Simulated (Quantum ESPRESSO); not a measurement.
# TePd (F-43m) in Quantum ESPRESSO: convergence with smearing width

Aim: find how far smearing width must go before the results for TePd settle, at PBE. This setting moves, with any that are tied to it; all else stays.

Program: Quantum ESPRESSO 7.5. These are calculated values, not measurements. Logs are shortened: lines on timing, memory, paths and dates and some standing lists are left out, and cuts for length are marked.

## 1. The structure

The structure is cubic, space group F-43m (No. 216). Conventional cell: a = 6.621 Å, b = 6.621 Å, c = 6.621 Å, α = 90.00°, β = 90.00°, γ = 90.00°. Around Pd (site symmetry -43m) lie 4 Te at 2.87 Å. Te (site symmetry -43m) has 4 Pd at 2.87 Å as nearest neighbours.

Measurements of this composition are mostly on another form, of space group No. 194.

## 2. With smearing width 0.5 eV

File pw.in:

```
&CONTROL
  calculation = 'scf'
  prefix = 'pwscf'
  outdir = './tmp'
  pseudo_dir = './pseudo'
  tprnfor = .true.
  tstress = .true.
  disk_io = 'nowf'
/
&SYSTEM
  ibrav = 0
  nat = 2
  ntyp = 2
  ecutwfc = 82
  nbnd = 25
  occupations = 'smearing'
  smearing = 'mv'
  degauss = 0.03674932
/
&ELECTRONS
  conv_thr = 4d-10
  electron_maxstep = 120
  mixing_beta = 0.5
/
ATOMIC_SPECIES
Pd   106.4200 Pd.upf
Te   127.6000 Te.upf
CELL_PARAMETERS angstrom
   0.0000000000    3.3105989600    3.3105989600
   3.3105989600    0.0000000000    3.3105989600
   3.3105989600    3.3105989600    0.0000000000
ATOMIC_POSITIONS crystal
Pd     0.0000000000    0.0000000000    0.0000000000
Te     0.2500000000    0.2500000000    0.2500000000
K_POINTS automatic
7 7 7 0 0 0
```

Potentials or basis: unnamed-code NC SR PBE.

Started as:

```
$ OMP_NUM_THREADS=1 pw.x -in pw.in > pw.out
```

pw.out:

```text
[... set-up lines left out ...]
     Self-consistent Calculation

     iteration #  1     ecut=    82.00 Ry     beta= 0.50
     Davidson diagonalization with overlap
     ethr =  1.00E-02,  avg # of iterations =  7.3

     total energy              =    -488.23507729 Ry
     estimated scf accuracy    <       0.85564073 Ry

     iteration #  2     ecut=    82.00 Ry     beta= 0.50
     Davidson diagonalization with overlap
     ethr =  2.52E-03,  avg # of iterations =  2.0

     total energy              =    -488.52383934 Ry
     estimated scf accuracy    <       1.50577683 Ry

     iteration #  3     ecut=    82.00 Ry     beta= 0.50
     Davidson diagonalization with overlap
     ethr =  2.52E-03,  avg # of iterations =  1.9

     total energy              =    -488.66100735 Ry
     estimated scf accuracy    <       0.04735538 Ry

     iteration #  4     ecut=    82.00 Ry     beta= 0.50
     Davidson diagonalization with overlap
     ethr =  1.39E-04,  avg # of iterations =  5.0

     total energy              =    -488.67392479 Ry
     estimated scf accuracy    <       0.03210174 Ry

     iteration #  5     ecut=    82.00 Ry     beta= 0.50
     Davidson diagonalization with overlap
     ethr =  9.44E-05,  avg # of iterations =  1.9

     total energy              =    -488.68238912 Ry
     estimated scf accuracy    <       0.00430700 Ry

     iteration #  6     ecut=    82.00 Ry     beta= 0.50
     Davidson diagonalization with overlap
     ethr =  1.27E-05,  avg # of iterations =  4.5

     total energy              =    -488.68133991 Ry
     estimated scf accuracy    <       0.00419858 Ry

     iteration #  7     ecut=    82.00 Ry     beta= 0.50
     Davidson diagonalization with overlap
     ethr =  1.23E-05,  avg # of iterations =  2.2

     total energy              =    -488.68191191 Ry
     estimated scf accuracy    <       0.00001346 Ry

     iteration #  8     ecut=    82.00 Ry     beta= 0.50
     Davidson diagonalization with overlap
     ethr =  3.96E-08,  avg # of iterations =  7.7

     total energy              =    -488.68196083 Ry
     estimated scf accuracy    <       0.00001286 Ry

     iteration #  9     ecut=    82.00 Ry     beta= 0.50
     Davidson diagonalization with overlap
     ethr =  3.78E-08,  avg # of iterations =  2.1

     total energy              =    -488.68196242 Ry
     estimated scf accuracy    <       0.00000625 Ry

     iteration # 10     ecut=    82.00 Ry     beta= 0.50
     Davidson diagonalization with overlap
     ethr =  1.84E-08,  avg # of iterations =  1.9

     total energy              =    -488.68196364 Ry
     estimated scf accuracy    <       0.00000393 Ry

     iteration # 11     ecut=    82.00 Ry     beta= 0.50
     Davidson diagonalization with overlap
     ethr =  1.16E-08,  avg # of iterations =  1.5

     total energy              =    -488.68196445 Ry
     estimated scf accuracy    <       0.00000025 Ry

     iteration # 12     ecut=    82.00 Ry     beta= 0.50
     Davidson diagonalization with overlap
     ethr =  7.26E-10,  avg # of iterations =  4.0

     End of self-consistent calculation

          k = 0.0000 0.0000 0.0000 (  6183 PWs)   bands (ev):

   -77.5111 -43.2505 -43.2505 -43.2505 -30.5778 -30.5778 -30.5778 -30.5760
   -30.5760  -4.7578   3.0890   3.0890   3.0890   4.3717   4.3717   7.4763
     7.4763   7.4763   8.1417  12.0900  12.0900  12.0900  14.9707  16.5408
    16.5414

          k = 0.1010 0.1010-0.1010 (  6120 PWs)   bands (ev):

   -77.5111 -43.2505 -43.2505 -43.2505 -30.5779 -30.5778 -30.5778 -30.5760
   -30.5760  -4.6920   3.0175   3.1253   3.1253   4.3647   4.3647   6.5139
     7.3087   7.3087   8.9375  11.9158  12.3255  12.3255  15.6551  15.7012
    15.7014

          k = 0.2020 0.2020-0.2020 (  6138 PWs)   bands (ev):

   -77.5111 -43.2506 -43.2505 -43.2505 -30.5780 -30.5777 -30.5777 -30.5759
   -30.5759  -4.5369   2.8919   3.2029   3.2029   4.3681   4.3681   5.3678
     6.9558   6.9558   9.3963  12.5012  12.6295  12.6295  15.2621  15.6869
    15.6869

          k = 0.3030 0.3030-0.3030 (  6173 PWs)   bands (ev):

   -77.5111 -43.2507 -43.2505 -43.2505 -30.5781 -30.5777 -30.5777 -30.5759
   -30.5759  -4.4042   2.8396   3.2583   3.2583   4.3981   4.3981   4.6163
     6.6799   6.6799   9.4049  12.6370  12.6370  13.5892  15.2228  16.7655
    16.7657

          k = 0.2020-0.0000 0.0000 (  6130 PWs)   bands (ev):

   -77.5111 -43.2505 -43.2505 -43.2505 -30.5779 -30.5777 -30.5777 -30.5760
   -30.5759  -4.6701   2.9683   3.1540   3.1540   4.3298   4.3916   6.5965
     7.0399   7.0399   9.3060  11.3540  12.6774  12.6774  14.5726  16.3435
    16.6248

          k = 0.3030 0.1010-0.1010 (  6145 PWs)   bands (ev):

   -77.5111 -43.2506 -43.2505 -43.2505 -30.5780 -30.5777 -30.5777 -30.5760
   -30.5759  -4.5444   2.8639   3.2198   3.2372   4.3105   4.4074   5.7023
     6.6509   6.7330   9.9420  11.3400  12.8242  13.1533  14.6226  16.4684
    16.6590

          k = 0.4041 0.2020-0.2020 (  6149 PWs)   bands (ev):

   -77.5111 -43.2507 -43.2505 -43.2505 -30.5781 -30.5778 -30.5777 -30.5759
   -30.5759  -4.4023   2.8539   3.2527   3.3064   4.3527   4.4189   4.8076
     6.3513   6.4129  10.0551  11.9892  13.0659  13.1716  15.5776  16.5475
    17.1972

          k =-0.2020-0.4041 0.4041 (  6143 PWs)   bands (ev):

   -77.5111 -43.2507 -43.2505 -43.2505 -30.5781 -30.5778 -30.5777 -30.5759
   -30.5759  -4.3566   2.9192   3.2268   3.3120   4.3648   4.3877   4.5770
     6.0902   6.4972  10.0493  12.1098  12.9901  13.8098  15.7736  16.5886
    16.7700

          k =-0.1010-0.3030 0.3030 (  6136 PWs)   bands (ev):

   -77.5111 -43.2507 -43.2505 -43.2505 -30.5780 -30.5778 -30.5777 -30.5759
   -30.5759  -4.4466   2.8999   3.2154   3.2552   4.3353   4.4085   5.0738
     6.1370   6.8521  10.0561  12.3144  12.6694  12.8316  15.2638  16.2241
    17.1991

          k =-0.0000-0.2020 0.2020 (  6133 PWs)   bands (ev):

   -77.5111 -43.2506 -43.2505 -43.2505 -30.5779 -30.5778 -30.5777 -30.5760
   -30.5759  -4.5961   2.9379   3.1720   3.1804   4.3317   4.3891   5.9475
     6.5973   7.2204   9.6365  11.7936  12.5053  12.6464  14.9753  15.7966
    16.6880

          k = 0.4041-0.0000 0.0000 (  6134 PWs)   bands (ev):

   -77.5111 -43.2506 -43.2505 -43.2505 -30.5782 -30.5777 -30.5777 -30.5760
   -30.5758  -4.4633   2.7299   3.3414   3.3414   4.2719   4.4368   5.6816
     6.2015   6.2015  10.3424  10.5767  13.7890  14.0419  14.0419  16.8567
    18.7150

          k = 0.5051 0.1010-0.1010 (  6167 PWs)   bands (ev):

   -77.5111 -43.2507 -43.2506 -43.2505 -30.5783 -30.5777 -30.5776 -30.5760
   -30.5758  -4.3506   2.7040   3.4190   3.4376   4.3226   4.4464   5.0201
     5.8108   5.9231  10.4250  10.9635  13.4195  14.3815  15.5588  17.3661
    18.5375

          k =-0.1010-0.5051 0.5051 (  6135 PWs)   bands (ev):

   -77.5111 -43.2507 -43.2506 -43.2505 -30.5782 -30.5778 -30.5776 -30.5759
   -30.5758  -4.2931   2.8766   3.3676   3.4425   4.3001   4.4015   4.6398
     5.4544   6.0244  10.5283  11.8374  13.6102  14.0262  15.2333  16.8118
    18.2469

          k = 0.0000-0.4041 0.4041 (  6147 PWs)   bands (ev):

   -77.5111 -43.2507 -43.2506 -43.2505 -30.5780 -30.5779 -30.5777 -30.5759
   -30.5759  -4.3374   3.0718   3.1288   3.3586   4.3244   4.3430   4.8757
     5.4029   6.4323  10.6613  12.0694  13.1459  13.4706  15.5863  15.7294
    18.3490

          k = 0.6061-0.0000 0.0000 (  6150 PWs)   bands (ev):

   -77.5111 -43.2507 -43.2506 -43.2506 -30.5784 -30.5776 -30.5776 -30.5760
   -30.5757  -4.2864   2.5744   3.5674   3.5674   4.3676   4.4735   4.9290
     5.5559   5.5559  10.1057  10.4987  14.7986  15.6846  15.6846  17.1126
    18.8497

          k =-0.0000-0.6061 0.6061 (  6132 PWs)   bands (ev):

   -77.5111 -43.2507 -43.2506 -43.2506 -30.5783 -30.5777 -30.5776 -30.5760
   -30.5757  -4.2606   2.6494   3.5684   3.5755   4.4481   4.4774   4.5948
     5.3527   5.6046  10.3007  10.8887  14.5874  15.2627  15.6204  17.4066
    18.5900

          k = 0.4041 0.2020 0.0000 (  6162 PWs)   bands (ev):

   -77.5111 -43.2507 -43.2506 -43.2505 -30.5781 -30.5777 -30.5777 -30.5760
   -30.5759  -4.4243   2.8271   3.2635   3.3378   4.3110   4.4238   5.2506
     5.8556   6.5140  10.6210  11.3318  12.4911  13.9163  14.9120  17.3115
    17.9700

          k =-0.2020-0.4041 0.6061 (  6127 PWs)   bands (ev):

   -77.5111 -43.2507 -43.2506 -43.2505 -30.5781 -30.5778 -30.5777 -30.5759
   -30.5758  -4.3237   2.9537   3.1969   3.4354   4.3310   4.3896   4.7209
     5.5783   6.1829  10.8287  11.7964  12.6698  14.2424  15.2958  16.8756
    17.7994

          k =-0.1010-0.5051 0.7071 (  6131 PWs)   bands (ev):

   -77.5111 -43.2507 -43.2506 -43.2506 -30.5783 -30.5777 -30.5776 -30.5760
   -30.5758  -4.2806   2.7534   3.3997   3.5735   4.3858   4.4323   4.7596
     5.3078   5.7402  10.8768  11.0279  13.3545  14.8074  15.8526  17.6409
    18.1256

          k = 0.0000-0.4041 0.6061 (  6120 PWs)   bands (ev):

   -77.5111 -43.2507 -43.2506 -43.2505 -30.5781 -30.5779 -30.5776 -30.5759
   -30.5758  -4.2688   2.9770   3.2106   3.5782   4.2693   4.4600   4.7214
     5.1356   5.8127  11.1184  11.8542  13.0342  13.7923  15.8102  17.0608
    18.8530

     the Fermi energy is     6.1590 ev

!    total energy              =    -488.68196454 Ry
     estimated scf accuracy    <          2.3E-10 Ry
     smearing contrib. (-TS)   =      -0.00078371 Ry
     internal energy E=F+TS    =    -488.68118083 Ry

     The total energy is F=E-TS. E is the sum of the following terms:
     one-electron contribution =    -301.55662366 Ry
     hartree contribution      =     159.23663740 Ry
     xc contribution           =     -96.91485593 Ry
     ewald contribution        =    -249.44633864 Ry

     convergence has been achieved in  12 iterations

     Forces acting on atoms (cartesian axes, Ry/au):

     atom    1 type  1   force =    -0.00000000   -0.00000000    0.00000000
     atom    2 type  2   force =     0.00000000    0.00000000   -0.00000000

     Total force =     0.000000     Total SCF correction =     0.000000

     Computing stress (Cartesian axis) and pressure

          total   stress  (Ry/bohr**3)                   (kbar)     P=      -90.12
  -0.00061262  -0.00000000  -0.00000000          -90.12       -0.00       -0.00
  -0.00000000  -0.00061262  -0.00000000           -0.00      -90.12       -0.00
  -0.00000000  -0.00000000  -0.00061262           -0.00       -0.00      -90.12

=------------------------------------------------------------------------------=
   JOB DONE.
=------------------------------------------------------------------------------=
```

It took 68 s on 1 thread of Arm Neoverse V2, shared host; peak memory 0.15 GiB.

Results:

* Free energy: -6648.8568 eV
* Pressure: -9.0 GPa
* Band gap on the k mesh: none (metal or under the smearing width)

## 3. With smearing width 0.3 eV

pw.in: that of step 2 with these lines changed.

```diff
@@ -17,3 +17,3 @@
   smearing = 'mv'
-  degauss = 0.03674932
+  degauss = 0.02204959
 /
```

Potentials or basis: unnamed-code NC SR PBE.

Started as:

```
$ OMP_NUM_THREADS=1 pw.x -in pw.in > pw.out
```

Wall time 76 s (1 thread of Arm Neoverse V2, shared host); peak memory 0.15 GiB.

Results:

- Free energy: -6648.8570 eV
- Pressure: -9.1 GPa
- Band gap on the k mesh: none (metal or under the smearing width)

## 4. With smearing width 0.2 eV

pw.in: that of step 3 with these lines changed.

```diff
@@ -17,3 +17,3 @@
   smearing = 'mv'
-  degauss = 0.02204959
+  degauss = 0.01469973
 /
```

Started as:

```
$ OMP_NUM_THREADS=1 pw.x -in pw.in > pw.out
```

It took 74 s on 1 thread of Arm Neoverse V2, shared host; peak memory 0.15 GiB.

Results:

| Quantity | Value |
| --- | --- |
| Free energy | -6648.8588 eV |
| Pressure | -9.1 GPa |
| Band gap on the k mesh | none (metal or under the smearing width) |

## 5. With smearing width 0.136 eV

pw.in: that of step 4 with these lines changed.

```diff
@@ -17,3 +17,3 @@
   smearing = 'mv'
-  degauss = 0.01469973
+  degauss = 0.00999582
 /
```

Started as:

```
$ OMP_NUM_THREADS=1 pw.x -in pw.in > pw.out
```

It took 84 s on 1 thread of Arm Neoverse V2, shared host; peak memory 0.15 GiB.

What came out:

| Property | Result |
| --- | --- |
| Free energy | -6648.8583 eV |
| Pressure | -9.1 GPa |
| Band gap on the k mesh | none (metal or under the smearing width) |

## 6. With smearing width 0.1 eV

pw.in: that of step 5 with these lines changed.

```diff
@@ -17,3 +17,3 @@
   smearing = 'mv'
-  degauss = 0.00999582
+  degauss = 0.00734986
 /
```

Potentials or basis: unnamed-code NC SR PBE.

Started as:

```
$ OMP_NUM_THREADS=1 pw.x -in pw.in > pw.out
```

Wall time 79 s (1 thread of Arm Neoverse V2, shared host); peak memory 0.15 GiB.

It converged, with:

- Free energy: -6648.8570 eV
- Pressure: -9.1 GPa
- Band gap on the k mesh: none (metal or under the smearing width)

## 7. With smearing width 0.05 eV

pw.in: that of step 6 with these lines changed.

```diff
@@ -17,3 +17,3 @@
   smearing = 'mv'
-  degauss = 0.00734986
+  degauss = 0.00367493
 /
```

Started as:

```
$ OMP_NUM_THREADS=1 pw.x -in pw.in > pw.out
```

Run time: 83 s. Hardware: 1 thread of Arm Neoverse V2, shared host; peak memory 0.15 GiB.

Results (log left out):

```yaml
Free_energy: -6648.8554 eV
Pressure: -9.1 GPa
Band_gap_on_the_k_mesh: none (metal or under the smearing width)
```

## 8. With smearing width 0.025 eV

pw.in: that of step 7 with these lines changed.

```diff
@@ -17,3 +17,3 @@
   smearing = 'mv'
-  degauss = 0.00367493
+  degauss = 0.00183747
 /
```

Started as:

```
$ OMP_NUM_THREADS=1 pw.x -in pw.in > pw.out
```

It took 92 s on 1 thread of Arm Neoverse V2, shared host; peak memory 0.15 GiB.

Results (log left out):

- Free energy: -6648.8550 eV
- Pressure: -9.1 GPa
- Band gap on the k mesh: none (metal or under the smearing width)

## 9. With smearing width 0.01 eV

pw.in: that of step 8 with these lines changed.

```diff
@@ -17,3 +17,3 @@
   smearing = 'mv'
-  degauss = 0.00183747
+  degauss = 0.00073499
 /
```

Potentials or basis: unnamed-code NC SR PBE.

Started as:

```
$ OMP_NUM_THREADS=1 pw.x -in pw.in > pw.out
```

Wall time 93 s (1 thread of Arm Neoverse V2, shared host); peak memory 0.15 GiB.

It converged, with:

```
Free energy            : -6648.8550 eV
Pressure               : -9.1 GPa
Band gap on the k mesh : none (metal or under the smearing width)
```

## 10. Result

```
smearing width  energy less the tightest run, at zero smearing (meV/atom)  pressure (GPa)  SCF cycles  CPU time (s)  peak memory (GiB)
        0.5 eV                                                      -0.90           -9.01          12            68               0.15
        0.3 eV                                                      -0.98           -9.08          13            76               0.15
        0.2 eV                                                      -1.88           -9.07          13            74               0.15
      0.136 eV                                                      -1.61           -9.05          15            84               0.15
        0.1 eV                                                      -0.99           -9.05          14            79               0.15
       0.05 eV                                                      -0.16           -9.06          15            83               0.15
      0.025 eV                                                       0.00           -9.06          17            92               0.15
       0.01 eV                                                       0.00           -9.06          17            93               0.15
```

Against the tightest run, the energy stays within 1 meV/atom from 0.1 eV on; the pressure stays within 0.1 GPa from 0.5 eV on. Narrower smearing needs a denser k mesh, so at a fixed mesh the narrowest width isn't the most accurate. The tightest run that finished is the yardstick and may itself not be fully converged.
